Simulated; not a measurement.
Relaxed sheet of GeH (a trial structure of the chair type), cell area A = 14.153 Å²:

```
CELL_PARAMETERS angstrom
4.04261 0.00000 0.00000
-2.02130 3.50100 0.00000
0.00000 0.00000 32.00000
ATOMIC_POSITIONS crystal
Ge 0.33333 0.66667 0.51159
Ge 0.66667 0.33333 0.48841
H 0.33333 0.66667 0.56004
H 0.66667 0.33333 0.43996
```

The calculation used DFT PBE+D3(BJ), scalar-relativistic, plane waves, PAW. Cutoff 420 eV; k points 9×9×1 on the computed 4-atom cell (Γ-centred); Gaussian smearing, width 0.02 eV; no spin polarisation. No periodic images along c.

Under strain along x with y held, atoms relaxed, stress positive in compression; ΔE is the free energy at this smearing, of which the stress is the derivative:

| strain (%) | σxx (N/m) | σyy (N/m) | ΔE (meV/cell) | thickness (Å) |
| --- | --- | --- | --- | --- |
| -2 | 1.018 | 0.226 | 8.83 | 3.857 |
| +2 | -0.914 | -0.199 | 8.22 | 3.829 |

Q: Which in-plane elastic constants follow from the stresses?

A: Central differences over Δε = 0.04 give C11 = 48.3 N/m from the stress along the strain and C12 = 10.6 N/m from the stress across it. The sheet is hexagonal, so C22 = C11: Poisson's ratio is C12/C11 = 0.22, Young's modulus (C11² − C12²)/C11 = 46 N/m and the shear modulus (C11 − C12)/2 = 18.8 N/m.

Q: Do the energies agree?

A: The second difference [ΔE(−ε) + ΔE(+ε)]/(A·ε²) = (8.83 + 8.22) meV/(14.153 Å² × 0.0004) × 16.02 N/m per eV/Å² = 48.2 N/m should equal C11 = 48.3 N/m; they differ by 0.1 %, so the two routes agree. The stress in compression and in tension differ in size because of the third-order constants.

Q: The unstrained thickness between the outer atoms is 3.842 Å. How does it respond?

A: d ln t/dε = (3.829 − 3.857)/(3.842 × 0.04) = -0.18: the sheet thins as it is stretched, as its bonds turn towards the plane.

Q: The gap on the k mesh is 1.167 eV at −2 %, 1.111 eV unstrained and 0.880 eV at +2 %. What is its slope?

A: On the stretched side -115 meV a percent, on the compressed side -28 meV a percent. The slopes differ, though both band edges stay at the same k points of the mesh: the gap curves with strain, or bands of different character cross there.

GeH is a soft, elastically compliant sheet, as expected for a single layer of σ-bonded sp³ germanium: the Ge–Ge bonds are long and fairly weak, and the buckled framework can take up strain by opening its bond angles as well as by stretching bonds. The thinning under tension probably comes mainly from flattening of the germanium layer, since the stiff Ge–H bonds stand normal to it.

The uneven gap slopes suggest a kink at zero strain rather than smooth curvature. In chair-type GeH the valence top is a degenerate pair of in-plane Ge p states at the zone centre, which uniaxial strain of either sign splits, pushing one branch up. Stretching also lowers the s-like antibonding conduction edge, so the two effects add in tension and partly cancel in compression. Equal biaxial strain would keep the degeneracy and should remove the kink. The unstrained gap of 1.111 eV lies below the measured optical gap, as is usual for a semilocal functional, which lacks the derivative discontinuity.

Wall times with 4 atoms in the input, where recorded: PBE+D3(BJ) relaxation (3 runs), 44 to 52 s each; PBE+D3(BJ) cell relaxation, 51 s. They ran on one thread (processor not recorded). Each time covers all that its run computed. The program was a development build.
